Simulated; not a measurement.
# Which functional gives which lattice for ScS?

Starting cell:

```
CELL_PARAMETERS angstrom
0.00000 2.58300 2.58300
2.58300 0.00000 2.58300
2.58300 2.58300 0.00000
ATOMIC_POSITIONS crystal
Sc 0.50000 0.50000 0.50000
S 0.00000 0.00000 0.00000
```

Plane waves and PAW, scalar-relativistic (no spin–orbit coupling), 8×8×8 k-mesh. No spin polarisation. In the setting of the table the starting cell (space group Fm-3m) has 3.653 × 3.653 × 3.653 Å, angles 60.0 / 60.0 / 60.0°. Each functional was followed to zero pressure by scaling the cell, shape and atoms held, then fitted over four more volumes within ±4 % of it.

(1) What cell, stiffness and gap does each give?

Results:

(1) 
| functional | V0 (Å³/atom) | cell | B0 (GPa) | B′ from the pressures | gap on the mesh | cutoff (eV) |
| --- | --- | --- | --- | --- | --- | --- |
| RPBE | 18.29 | 3.727 × 3.727 × 3.727 Å, angles 60.0 / 60.0 / 60.0° | 91 | 4.3 | zero (metallic on this mesh) | 420 |
| revPBE + D3(BJ) | 16.74 | 3.618 × 3.618 × 3.618 Å, angles 60.0 / 60.0 / 60.0° | 112 | 4.3 | zero (metallic on this mesh) | 420 |
| PBE + D4 | 17.16 | 3.648 × 3.648 × 3.648 Å, angles 60.0 / 60.0 / 60.0° | 108 | 4.3 | zero (metallic on this mesh) | 420 |
| LDA | 16.58 | 3.606 × 3.606 × 3.606 Å, angles 60.0 / 60.0 / 60.0° | 119 | 4.2 | zero (metallic on this mesh) | 420 |
| BLYP + D3(BJ) | 17.02 | 3.638 × 3.638 × 3.638 Å, angles 60.0 / 60.0 / 60.0° | 109 | 4.3 | zero (metallic on this mesh) | 420 |

The volumes span 10.3 %, from LDA to RPBE, and the stiffness falls as the cell grows.

Caveats: the cell was built on a prototype listed for this compound, which may not be its ambient form.

Points behind the fit for BLYP + D3(BJ):

```json
{"V (Å³/atom)": "16.336", "E − Emin (meV/atom)": "9.97", "P (GPa)": "4.84"}
{"V (Å³/atom)": "16.676", "E − Emin (meV/atom)": "2.41", "P (GPa)": "2.29"}
{"V (Å³/atom)": "17.017", "E − Emin (meV/atom)": "0.00", "P (GPa)": "0.00"}
{"V (Å³/atom)": "17.357", "E − Emin (meV/atom)": "2.22", "P (GPa)": "-2.07"}
{"V (Å³/atom)": "17.697", "E − Emin (meV/atom)": "8.61", "P (GPa)": "-3.93"}
```

Timing: 30 of the runs behind this (inputs of 2 atoms) took 0.39 to 0.56 s of wall time each (median 0.42 s), on 4 threads of Arm Neoverse V2. Among them: LDA single point (6 runs), 0.39 to 0.41 s each; RPBE single point (6 runs), 0.42 to 0.5 s each. Launch command: `dft run input.yaml --threads 4 --pin off --max-ram 8192MiB --backend cpu --events-out ev --progress --plain --runs-dir out`. The times give a sense of scale, and aren't a controlled comparison. The hosts were shared, so the times are rough. The program was a development build.
